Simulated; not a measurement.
Molecular dynamics on a 2×2×1 supercell (16 atoms) of GaBSb2 (ordering on zincblende), relaxed with r2SCAN. Forces come from PBE in a PAW code: constant energy and volume (NVE), velocities drawn at 2200 K, steps of 2 fs. Computed, non-magnetic; the trajectory is short and the cell small, so nothing here is a converged average. The structure comes from a prototype and may be hypothetical.

```yaml
crystal:
  lattice:
    - [7.9884072288, 0.0, 0.0]
    - [0.0, 7.9884072288, 0.0]
    - [0.0, 0.0, 5.8003750359]
  atoms:
    - { symbol: B, position: [0.0, 0.0, 0.0] }
    - { symbol: Sb, position: [0.0, 0.25, 0.2172915759] }
    - { symbol: Ga, position: [0.25, 0.25, 0.5] }
    - { symbol: Sb, position: [0.25, 0.0, 0.7827084241] }
    - { symbol: B, position: [0.0, 0.5, 0.0] }
    - { symbol: Sb, position: [0.0, 0.75, 0.2172915759] }
    - { symbol: Ga, position: [0.25, 0.75, 0.5] }
    - { symbol: Sb, position: [0.25, 0.5, 0.7827084241] }
    - { symbol: B, position: [0.5, 0.0, 0.0] }
    - { symbol: Sb, position: [0.5, 0.25, 0.2172915759] }
    - { symbol: Ga, position: [0.75, 0.25, 0.5] }
    - { symbol: Sb, position: [0.75, 0.0, 0.7827084241] }
    - { symbol: B, position: [0.5, 0.5, 0.0] }
    - { symbol: Sb, position: [0.5, 0.75, 0.2172915759] }
    - { symbol: Ga, position: [0.75, 0.75, 0.5] }
    - { symbol: Sb, position: [0.75, 0.5, 0.7827084241] }
kpoints:
  mp_grid: { grid: [2, 2, 2] }
hamiltonian:
  xc: pbe
scf:
  occupations: { method: fermi_dirac, width: 0.19 }
md:
  ensemble: nve
  temperature: 2200
  timestep: 2.0
  n_steps: 20
  initial_velocities: maxwell_boltzmann
  seed: 4684
```

Command: `dft run input.yaml --threads 4 --pin off --max-ram 3686MiB --backend cpu --events-out ev --progress --plain --runs-dir out`.

Problem. It ran on 4 threads of Arm Neoverse V2, with other jobs on the host. About how long did it take, and how much host memory at the peak?

Solution. About 71 s, with a peak of 1.4 GiB.

```
step  t (fs)  T (K)  free energy F from step 0 (meV/atom)  kinetic energy (meV/atom)  largest force (eV/Å)
   0       0   2200                                   0.0                      266.6                  0.43
   1       2   2183                                   2.1                      264.5                  0.63
   2       4   2129                                   8.7                      258.0                  0.99
   3       6   2043                                  19.1                      247.6                  1.40
   4       8   1935                                  32.4                      234.4                  1.77
   5      10   1812                                  47.3                      219.6                  2.08
   6      12   1686                                  62.7                      204.3                  2.31
   7      14   1565                                  77.3                      189.7                  2.44
   8      16   1458                                  90.4                      176.7                  2.73
   9      18   1367                                 101.4                      165.6                  3.01
  10      20   1293                                 110.4                      156.7                  3.26
  11      22   1234                                 117.4                      149.6                  3.47
  12      24   1188                                 123.0                      143.9                  3.63
  13      26   1150                                 127.6                      139.4                  3.75
  14      28   1119                                 131.3                      135.6                  3.81
  15      30   1095                                 134.3                      132.7                  3.81
  16      32   1078                                 136.4                      130.6                  3.75
  17      34   1069                                 137.5                      129.5                  3.64
  18      36   1070                                 137.4                      129.6                  3.49
  19      38   1082                                 135.9                      131.1                  3.29
  20      40   1104                                 133.2                      133.8                  3.05
```

The temperature starts at 2200 K, is lowest at step 17 (1069 K, 34 fs) and ends at 1104 K. The atoms start on their lattice sites with kinetic energy alone, so much of it first passes into potential energy. The conserved energy stays within 0.46 meV an atom. By the last step the atoms have moved 0.22 Å in the root mean square, the drift of the whole cell taken out, 0.35 Å at most.

Positions (Å) and forces (eV/Å) at step 20:
```
B    0.061  -0.089   0.112    -0.519   0.270  -1.811
Sb   0.041   1.852   1.129     0.653   0.814   1.785
Ga   2.261   1.966   3.146    -0.736   2.314  -1.850
Sb   1.901   0.012   4.422    -0.043  -1.006   2.872
B    0.193   3.881   0.070    -0.640   0.406   0.560
Sb  -0.205   6.031   1.214     0.453  -1.260   0.509
Ga   1.845   6.136   2.825     0.240  -1.679  -0.418
Sb   2.032   4.073   4.727     1.516   0.218  -1.516
B    3.951  -0.007  -0.060    -0.379   0.130   0.100
Sb   4.150   1.853   1.355    -1.243   0.829  -1.432
Ga   6.044   2.118   2.928     1.286  -0.482   0.755
Sb   5.841  -0.025   4.543     1.185   0.316  -0.419
B    4.140   3.933   0.034     0.074  -0.079   0.006
Sb   3.847   6.024   1.065     0.193  -0.841   1.152
Ga   5.815   5.845   2.927    -0.604   1.512  -0.894
Sb   6.332   4.119   4.605    -1.436  -1.461   0.602
```
